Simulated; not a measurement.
**Sn5Se3S2 (R-3m) at 2 levels of theory**

One geometry, relaxed with PBE; plane waves with PAW potentials, scalar-relativistic. No spin polarisation. Gaps are the least over mesh and band path; pressure is positive in compression.

```
Sn Se S
1.0
     2.11366    1.22032   17.24400
    -2.11366    1.22032   17.24400
     0.00000   -2.44064   17.24400
Sn Se S
5 3 2
Direct
  0.09786 0.09786 0.09786
  0.70109 0.70109 0.70109
  0.29891 0.29891 0.29891
  0.90214 0.90214 0.90214
  0.50000 0.50000 0.50000
  0.00000 0.00000 0.00000
  0.20106 0.20106 0.20106
  0.79894 0.79894 0.79894
  0.39950 0.39950 0.39950
  0.60050 0.60050 0.60050
```

```
level  cutoff (eV)    k mesh  gap (eV)  pressure (GPa)
  PBE          420  12×12×12      0.09             0.0
```

Problem. What comes out on the same cell with r2SCAN?

Solution.
```csv
level,cutoff (eV),k mesh,gap (eV),pressure (GPa)
r2SCAN,500,12×12×12,0.03,-1.1
```

The cell was found from a structure generator's guess, not taken from experiment.

Time and hardware: 3 of the runs behind this (inputs of 10 atoms) took 7.3 to 13 min of wall time each, on 4 threads of Intel Xeon at 2.5 GHz (Skylake/Cascade Lake). The hosts were shared, so the times are rough. The program was a development build.
